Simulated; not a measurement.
# AcClO (PbFCl type): zero-pressure volume and bulk modulus with RPBE

An exercise on one series of results from a longer session: the logs are not shown, and one member is left open.

Computed with an electronic-structure code (DFT RPBE, scalar-relativistic, plane waves, PAW, unless a step's input says otherwise).

8 further runs of the same task are left out: 8 set aside as unsound or not needed.

### The structure to begin with

The structure is tetragonal, space group P4/nmm (No. 129). Conventional cell: a = 4.244 Å, b = 4.244 Å, c = 7.099 Å, α = 90.00°, β = 90.00°, γ = 90.00°. Around Ac (site symmetry 4mm) lie 4 O at 2.47 Å and 5 Cl at 3.20 to 3.29 Å. Around O (site symmetry -4m2) lie 4 Ac at 2.47 Å. Cl (site symmetry 4mm) has 5 Ac at 3.20 to 3.29 Å as nearest neighbours.

As a file:

```
Ac O Cl
1.0
     4.24421    0.00000    0.00000
     0.00000    4.24421    0.00000
     0.00000    0.00000    7.09933
Ac O Cl
2 2 2
Direct
  0.50000 0.00000 0.17893
  0.00000 0.50000 0.82107
  0.00000 0.00000 0.00000
  0.50000 0.50000 0.00000
  0.50000 0.00000 0.63028
  0.00000 0.50000 0.36972
```

At PBE, an earlier run found 1.67 GPa for this cell of 21.314 Å³/atom (6×6×4 mesh), gap on the mesh 4.35 eV.

The first run:

Input file input.yaml:

```yaml
crystal:
  lattice:
    - [4.2442141929, 0.0, 0.0]
    - [0.0, 4.2442141929, 0.0]
    - [0.0, 0.0, 7.0993330383]
  atoms:
    - { symbol: Ac, position: [0.5, 0.0, 0.1789298409] }
    - { symbol: Ac, position: [0.0, 0.5, 0.8210701591] }
    - { symbol: O, position: [0.0, 0.0, 0.0] }
    - { symbol: O, position: [0.5, 0.5, 0.0] }
    - { symbol: Cl, position: [0.5, 0.0, 0.6302849971] }
    - { symbol: Cl, position: [0.0, 0.5, 0.3697150029] }
basis:
  ecutwfc: 600
  ecutrho_ratio: 5
kpoints:
  mp_grid: { grid: [6, 6, 4] }
hamiltonian:
  xc: rpbe
scf:
  occupations: { method: gaussian, width: 0.05 }
output:
  forces: true
  stress: true
  eigenvalues: true
relax:
  f_tol: 0.02
  max_steps: 40
  cell: { stress_tol: 0.2, fix: [volume] }
```

Run with:

```
> dft run input.yaml --threads 8 --pin off --max-ram 12288MiB --backend cpu --events-out ev --progress --plain --runs-dir out
```

Steps of the session up to this table: At the given cell; Stepping to 21.907 Å³/atom; Stepping to 22.698 Å³/atom; Stepping to 22.733 Å³/atom; Stepping to 22.806 Å³/atom; Stepping to 22.758 Å³/atom; Volume × 0.98 of the new zero; Volume × 1.02 of the new zero; Volume × 0.96 of the new zero; Volume × 1.04 of the new zero.

One table of the session follows, with a row left open; its other results are not shown here.

It belongs to the step «Energy and pressure against volume». 

| volume (Å³/atom) | energy (meV/atom) | pressure (GPa) |
| --- | --- | --- |
| 21.848 | 6.46 | 2.40 |
| 22.303 | ? | ? |
| 22.758 | 0.00 | 0.01 |
| 23.214 | 1.21 | -0.82 |
| 23.669 | 4.23 | -1.22 |

Q: Estimate the row for volume (Å³/atom) = 22.303 from the others.

Worked estimate for «energy (meV/atom)». A straight line through the neighbours (21.848, 6.46) and (22.758, 0.00) gives 6.46 + (0.00 − 6.46) × (22.303 − 21.848) / (22.758 − 21.848) = 3.23; a parabola fitted to 3 rows on both sides gives 1.75.

As computed: energy (meV/atom): 1.54; pressure (GPa): 1.11. In «energy (meV/atom)» the line misses by +1.69 and the parabola by +0.21.

Wall time of the runs with 6 atoms in the input, where recorded: RPBE fixed-volume relaxation (10 runs), 9.4 to 18 s each; PBE fixed-volume relaxation, 16 s. They ran on 8 threads of Arm Neoverse V2. This isn't a like-for-like benchmark. The hosts were shared, so the times are rough. The program was a development build.
